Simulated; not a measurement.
# EuF2: a relaxation

The task, for EuF2: find the bulk's equilibrium cell.

Program: an electronic-structure code. Level of theory: DFT PBE+U, scalar-relativistic, plane waves, PAW. These are calculated values, not measurements.

1 further run of the same task is left out (set aside as unsound or not needed).

### 1 The system as given

It takes space group Fm-3m (No. 225, cubic). The conventional cell has a = 5.796 Å, b = 5.796 Å, c = 5.796 Å, α = 90.00°, β = 90.00°, γ = 90.00°. Eu (site symmetry m-3m) is surrounded by 8 F at 2.51 Å. F (site symmetry -43m) is surrounded by 4 Eu at 2.51 Å.

Structure file:

```
CELL_PARAMETERS angstrom
0.00000 2.89800 2.89800
2.89800 0.00000 2.89800
2.89800 2.89800 0.00000
ATOMIC_POSITIONS crystal
Eu 0.00000 0.00000 0.00000
F 0.25000 0.25000 0.25000
F 0.75000 0.75000 0.75000
```

(A quick probe on a coarse mesh, which set the mesh and smearing, is not shown.)

### 3 Full relaxation

Input file input.yaml:

```yaml
crystal:
  lattice:
    - [0.0, 2.897999016, 2.897999016]
    - [2.897999016, 0.0, 2.897999016]
    - [2.897999016, 2.897999016, 0.0]
  atoms:
    - { symbol: Eu, position: [0.0, 0.0, 0.0], spin: 7.44 }
    - { symbol: F, position: [0.25, 0.25, 0.25] }
    - { symbol: F, position: [0.75, 0.75, 0.75] }
basis:
  ecutwfc: 420
kpoints:
  mp_grid: { grid: [8, 8, 8] }
hamiltonian:
  xc: pbe
  hubbard: { sites: [{ species: Eu, l: f, u_eff: 6.0 }] }
scf:
  occupations: { method: gaussian, width: 0.02 }
  lower_state_search: "off"
output:
  forces: true
  stress: true
  eigenvalues: true
  populations: true
  write_density: true
  write_potential: true
  elf: true
  volumetric_format: npy
magnetization:
  spin_polarized: true
relax:
  adjacent_minimum: "off"
  f_tol: 0.005
  max_steps: 80
  cell: { stress_tol: 0.05 }
checkpoint:
  read: start.run
  write: ck
  compress: false
  write_wavefunctions: false
  write_every: 100000
```

Run with:

```bash
dft run input.yaml --threads 4 --pin off --max-ram 10240MiB --backend cpu --events-out ev --progress --plain --runs-dir out
```

**Question.** What will these runs give? Wanted: bulk: relaxed cell; bulk: volume; bulk: total moment.

As calculated:

| quantity | value |
| --- | --- |
| bulk: relaxed cell (conventional) | a = 5.906 Å, b = 5.906 Å, c = 5.906 Å, α = 90.00°, β = 90.00°, γ = 90.00° |
| bulk: space group (0.01 Å) | Fm-3m (No. 225) |
| bulk: volume | 17.17 Å³/atom |
| bulk: total moment | 7.00 μB/cell |

**Reading.** The bulk's relaxed volume is 5.8 % larger than at the start. Other magnetic orders or occupations could lie lower; they were not searched in full. These runs have no spin-orbit coupling; with Eu it would split and shift bands.

Wall-clock times: PBE+U single point (3 atoms), 7.5 s; PBE+U cell relaxation (3 atoms), 31 s; PBE+U relaxation (9 atoms), 2.2 min. They ran on 4 threads of Intel Xeon at 2.5 GHz (Skylake/Cascade Lake). The times give a sense of scale, and aren't a controlled comparison. The hosts were shared, so the times are rough. The program was a development build.
